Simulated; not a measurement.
# Is this CrSi8Mo3 structure a true minimum?

The structure comes from a generated guess, relaxed at this level; another structure or a mixture of phases may lie lower.

All numbers below come from DFT PBE, scalar-relativistic, plane waves, PAW. Plane waves to 420 eV, a k mesh through Γ of 12×12×4 on the computed 12-atom cell and Gaussian smearing (0.10 eV); no spin polarisation.

The cell below (12 atoms, space group P4/mmm (No. 123)) is relaxed within its symmetry.

```yaml
crystal:
  lattice:
    - [3.18806, 0.00000, 0.00000]
    - [0.00000, 3.18806, 0.00000]
    - [0.00000, 0.00000, 15.57749]
  atoms:
    - { symbol: Cr, position: [0.50000, 0.50000, 0.00000] }
    - { symbol: Si, position: [0.00000, 0.00000, 0.41622] }
    - { symbol: Si, position: [0.50000, 0.50000, 0.67009] }
    - { symbol: Si, position: [0.00000, 0.00000, 0.92210] }
    - { symbol: Si, position: [0.50000, 0.50000, 0.16137] }
    - { symbol: Si, position: [0.00000, 0.00000, 0.58378] }
    - { symbol: Si, position: [0.50000, 0.50000, 0.83863] }
    - { symbol: Si, position: [0.00000, 0.00000, 0.07790] }
    - { symbol: Si, position: [0.50000, 0.50000, 0.32991] }
    - { symbol: Mo, position: [0.00000, 0.00000, 0.24641] }
    - { symbol: Mo, position: [0.50000, 0.50000, 0.50000] }
    - { symbol: Mo, position: [0.00000, 0.00000, 0.75359] }
```

For the test it was strained at random (σ = 1.5 % a component), the atoms were moved at random (σ = 0.10 Å), and all was relaxed again on a coarse 6×6×2 mesh (in the run’s order of axes) with 0.20 eV smearing, with no symmetry imposed.

Trial moments died out on the coarse mesh, so the last step has no spin; another magnetic start might hold.

Task: What happens?

Result: It returns, within 1 meV/atom of the unmoved cell on that mesh and with the same symmetry when read at 0.1 Å. So it is stable against the distortions that fit this cell and that this random move excites. Modes that don't fit the cell aren't tested.

Wall times with 12 atoms in the input, where recorded: PBE single point (2 runs), 4 to 17 s each; PBE cell relaxation (2 runs), 62 to 72 s each. They ran on 4 threads of Arm Neoverse V1. Launch command: `dft run input.yaml --threads 4 --pin off --max-ram 8192MiB --backend cpu --events-out ev --progress --plain --runs-dir out`. This isn't a like-for-like benchmark. The hosts were shared with other jobs. The program was a development build.
